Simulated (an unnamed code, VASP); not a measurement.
# Cross-check of Si26SbC27 (Sb_Si) between VASP and the unnamed code, part 2 of 2

Wanted: the spread between two codes on one cell, functional and k mesh. Of the first pair: The structure shown is the start of the unnamed-code relaxation below; VASP solves that cell, so the two are compared at the walk's first step.

VASP 6.6.1 and the unnamed code.

So far. Step 3 (VASP: single point, r2SCAN, start cell, pair 1): The run ends at a pressure of 2.05 GPa, with forces up to 7.7 eV/Å.

**4. Comparison**

Known differences besides the potentials themselves: VASP keeps PBE cores, the unnamed code makes them for the functional; fixed occupations in the unnamed code, narrow Gaussian smearing in VASP; the cutoff is 500 eV in the unnamed code and 580 eV in VASP (PREC = Accurate, projectors in real space). Total energies have different zeros and are not compared.

Forces on 7 of the 54 atoms, those with the largest forces and the largest differences (eV/Å; atoms numbered as in POSCAR):

```
atom        unnamed x, y, z           VASP x, y, z
 Si2   1.704, -1.378, 0.654   1.693, -1.375, 0.646
Si12   1.890, -0.946, 1.660   1.880, -0.926, 1.645
 C35  2.227, -2.608, -2.385  2.413, -2.787, -2.562
 C41  -3.130, 4.022, -3.172  -3.347, 4.233, -3.386
 C43  -4.422, -4.417, 3.719  -4.687, -4.676, 3.995
 C44    0.985, 2.539, 1.828    1.142, 2.687, 1.982
Sb54   2.415, 1.780, -0.375   2.561, 1.861, -0.412
```

The forces differ by 58 meV/Å r.m.s., which is 4.7 % of the r.m.s. force of 1.242 eV/Å (both taken over all components). The cell carries a charge of +1 e against a uniform background, so its pressure also hangs on how the neutralising background is counted, and in a defect's cell a gap may be the spacing between its levels.

**5. The unnamed code: relaxation, r2SCAN**

This run makes the geometry at which the two programs are then compared.

The structure compared here is the end of the unnamed-code relaxation.

This is the run of step 2 again, met here at its other cell.

**6. VASP: single point, r2SCAN, relaxed atoms in a fixed cell, pair 2**

The same cell, functional and mesh now go to VASP, with its own data sets.

Contents of INCAR:

```
SYSTEM = Si26SbC27
PREC = Accurate
ENCUT = 580
EDIFF = 1E-06
NELM = 120
ISMEAR = 0
SIGMA = 0.01
LREAL = Auto
ALGO = Normal
METAGGA = R2SCAN
LASPH = .TRUE.
NELECT = 216
NBANDS = 152
LORBIT = 11
LWAVE = .FALSE.
LCHARG = .FALSE.
ISIF = 2
ISYM = 0
GGA_COMPAT = .FALSE.
EFERMI = MIDGAP
LMIXTAU = .TRUE.
KPAR = 4
```

Contents of POSCAR:

```
Si26SbC27
1.0
    0.0000000000      6.5348887200      6.5348887200
    6.5348887200      0.0000000000      6.5348887200
    6.5348887200      6.5348887200      0.0000000000
Si C Sb
26 27 1
Direct
    0.9994089119      0.0002601400      0.0004088632
    0.9993921904      0.0002570088      0.3330942578
    0.9953785213      0.0050757880      0.6663566056
    0.9993921904      0.3329455346      0.0004057320
    0.9998115914      0.3333649356      0.3335136588
    0.9998106458      0.3333639899      0.6664289950
    0.9953785213      0.6662078824      0.0052245112
    0.9998106458      0.6662802718      0.3335127132
    0.9954083467      0.6661791945      0.6663279177
    0.3324544806      0.0001672672      0.0003159904
    0.3326545382      0.0050757880      0.3290805887
    0.3326616798      0.0051368090      0.6663637472
    0.3326545382      0.3289318655      0.0052245112
    0.3327269276      0.3333639899      0.3335127132
    0.3326258503      0.3289616909      0.6663279177
    0.3326616798      0.6662150240      0.0052855322
    0.3326258503      0.6661791945      0.3291104141
    0.6666007606      0.0001541048      0.0003028280
    0.6667067958      0.0002601400      0.3331109793
    0.6666139230      0.0001672672      0.6661565480
    0.6667067958      0.3329622561      0.0004088632
    0.6667036646      0.3329455346      0.3330942578
    0.6715224438      0.3289318655      0.6663566056
    0.6666139230      0.6660078248      0.0003159904
    0.6715224438      0.6662078824      0.3290805887
    0.6715834648      0.6662150240      0.6663637472
    0.0831100076      0.0832749317      0.0834236549
    0.0831869058      0.0830099853      0.4168889732
    0.0832028721      0.0830069883      0.7501314667
    0.0831869058      0.4167402500      0.0831587085
    0.0830563261      0.4166096703      0.4167583935
    0.0831657482      0.4167190924      0.7501208419
    0.0832028721      0.7499827434      0.0831557115
    0.0831657482      0.7499721187      0.4168678156
    0.0619645570      0.7569590397      0.7571077629
    0.4169001138      0.0828180031      0.0829667263
    0.4164293993      0.0830069883      0.4169049395
    0.4169023601      0.0828282571      0.7506044275
    0.4164293993      0.4167562163      0.0831557115
    0.4164187745      0.4167190924      0.4168678156
    0.4234056955      0.3955179012      0.7571077629
    0.4169023601      0.7504557043      0.0829769803
    0.4234056955      0.7569590397      0.3956666244
    0.4234970020      0.7570503462      0.7571990694
    0.7497335173      0.0832868615      0.0834355847
    0.7497215875      0.0832749317      0.4168120750
    0.7492646589      0.0828180031      0.7506021812
    0.7497215875      0.4166633518      0.0834236549
    0.7494566411      0.4167402500      0.4168889732
    0.7494536441      0.4167562163      0.7501314667
    0.7492646589      0.7504534580      0.0829667263
    0.7494536441      0.7499827434      0.4169049395
    0.7492749129      0.7504557043      0.7506044275
    0.3330950471      0.6666483913      0.6667971145
```

Contents of KPOINTS:

```
Points of the shifted mesh
8
Reciprocal
 0.2500000000  0.2500000000  0.2500000000 1
 0.2500000000  0.2500000000  0.7500000000 1
 0.2500000000  0.7500000000  0.2500000000 1
 0.2500000000  0.7500000000  0.7500000000 1
 0.7500000000  0.2500000000  0.2500000000 1
 0.7500000000  0.2500000000  0.7500000000 1
 0.7500000000  0.7500000000  0.2500000000 1
 0.7500000000  0.7500000000  0.7500000000 1
```

Potentials, in the order of the species: Si, C and Sb (PBE family, release 64).

On the command line:

```bash
> mpirun -np 8 vasp_std
```

Numbers of over 12 decimals in the logs are rounded to 6 here.

The program printed:

```text
[banner, memory and clock lines left out]
running    8 mpi-ranks, on    1 nodes
[...]
[... a notice as in an earlier step ...]

 [... a notice as in an earlier step ...]

 LDA part: xc-table for (None), standard interpolation
 POSCAR, INCAR and KPOINTS ok, starting setup
[...]
entering main loop
       N       E                     dE             d eps       ncg     rms          rms(c)
DAV:   1     0.577525429644E+03    0.57753E+03   -0.10770E+05  2432   0.145E+03
DAV:   2    -0.544196572365E+03   -0.11217E+04   -0.10575E+04  2984   0.245E+02
DAV:   3    -0.623692130286E+03   -0.79496E+02   -0.78625E+02  2992   0.620E+01
DAV:   4    -0.625599456854E+03   -0.19073E+01   -0.19003E+01  2992   0.105E+01
DAV:   5    -0.625656301987E+03   -0.56845E-01   -0.56788E-01  3032   0.175E+00BRMIX: very serious problems
 the old and the new charge density differ
 old charge density:   217.00000 new  216.00000
BRMIX: very serious problems
 the old and the new charge density differ
 old charge density:   217.00000 new  216.00000
BRMIX: very serious problems
 the old and the new charge density differ
 old charge density:   217.00000 new  216.00000
BRMIX: very serious problems
 the old and the new charge density differ
 old charge density:   217.00000 new  216.00000
    0.482E+01
DAV:   6    -0.563912937425E+03    0.61743E+02   -0.14355E+02  2792   0.230E+01    0.275E+01
DAV:   7    -0.537052166549E+03    0.26861E+02   -0.11538E+01  2872   0.833E+00    0.108E+01
DAV:   8    -0.540991862178E+03   -0.39397E+01   -0.12867E+01  2832   0.863E+00    0.624E+00
DAV:   9    -0.543168519737E+03   -0.21767E+01   -0.31090E+00  2728   0.501E+00    0.202E+00
[...]
DAV:  21    -0.544597700562E+03   -0.41216E-05   -0.13775E-05  3000   0.109E-02    0.570E-03
DAV:  22    -0.544597702688E+03   -0.21261E-05   -0.31654E-06  2096   0.479E-03    0.119E-02
DAV:  23    -0.544597703616E+03   -0.92793E-06   -0.75438E-07  1472   0.343E-03
   1 F= -.54459770E+03 E0= -.54459770E+03  d E =0.000000E+00
```

Hardware: 8 MPI ranks of AMD EPYC 9R45 (Zen 5), shared host.

OUTCAR, selected parts (step 6):

```text
  Total        0.2939528      0.2968043      0.3013253     -0.3748281     -0.3825198     -0.3737840
  in kB        0.8438080      0.8519934      0.8649710     -1.0759650     -1.0980443     -1.0729679
  external PRESSURE =       0.8535908 kB  Pullay stress =       0.0000000 kB

 POSITION                                       TOTAL-FORCE (eV/Angst)
 -----------------------------------------------------------------------------------
      0.00437      6.53370      6.53273         0.005097     -0.002085     -0.002828
      2.17841      8.70765      6.53260        -0.002748     -0.003618     -0.001385
      4.38774     10.85925      6.53786        -0.003429      0.002047     -0.010757
      2.17841      6.53357      8.70668        -0.003028     -0.001590     -0.003567
      4.35798      8.71313      8.71216         0.000183      0.001508      0.001356
      6.53354     10.88869      8.71215         0.000504      0.000766     -0.003145
      4.38774      6.53883     10.85828        -0.003815     -0.010625      0.001748
      6.53354      8.71312     10.88772        -0.000061     -0.002708      0.000403
      8.70779     10.85926     10.85829         0.010534      0.003997      0.004434
      0.00316      2.17462      2.17365        -0.004212     -0.002368     -0.002737
      2.18367      4.32437      2.20703        -0.010639      0.002253     -0.002854
      4.38818      6.52852      2.20748        -0.005723      0.008083     -0.005475
      2.18367      2.20800      4.32339        -0.011380     -0.002561      0.002233
      4.35797      4.35380      4.35283        -0.001411     -0.001349     -0.000811
[...]
-----------------------------------------------------------------------------------
    total drift:                               -0.011896      0.003120      0.003987

  FREE ENERGIE OF THE ION-ELECTRON SYSTEM (eV)
  ---------------------------------------------------
  free  energy   TOTEN  =      -544.5977036159 eV

  energy  without entropy=     -544.5977036159  energy(sigma->0) =     -544.59770362

[... 1 further part left out ...]
```

The run ends at a pressure of 0.09 GPa, with forces up to 0.13 eV/Å.

**7. Side by side**

The two programs side by side:

```
              quantity  unnamed  VASP  difference
gap on the k mesh (eV)   2.281  2.293      -0.012
```

The largest component of a force difference here is 70 meV/Å. A gap on the mesh is an upper bound, since the band edges may lie between its points. The cell carries a charge of +1 e against a uniform background, so its pressure also hangs on how the neutralising background is counted, and in a defect's cell a gap may be the spacing between its levels.

**8. Results**

| Quantity | Value |
| --- | --- |
| r.m.s. force difference (single point, r2SCAN, start cell, pair 1) | 4.7 % of the r.m.s. force |
| r.m.s. force difference (single point, r2SCAN, relaxed atoms in a fixed cell, pair 2) | 19 meV/Å |

The r.m.s. force difference is 19 meV/Å (single point, r2SCAN, relaxed atoms in a fixed cell, pair 2), beyond the 12 meV/Å picked in this series as the mark of a large difference. The data sets hold unlike numbers of valence electrons (226 in the unnamed code and 216 in VASP), so part of the differences may come from the potentials. What causes the difference of the single point, r2SCAN, start cell, pair 1 pair stays open here. What causes the difference of the single point, r2SCAN, relaxed atoms in a fixed cell, pair 2 pair stays open here. How closely two codes agree says nothing of how well the functional describes the real material.

[Lines on the potential files, build, host, timing and source positions are cut from VASP's logs without a mark.]

[Logs are printed without paths, hosts, clocks, repeated set-up lines and the standing remarks that a program may print on its own settings, such as how far it seeks lower states.]

[Hosts, paths, dates, database ids (printed as entryN), source tags and the programs' standing remarks are cut or masked in the printed files.]

[VASP runs that did not converge can be left out without a line of their own.]
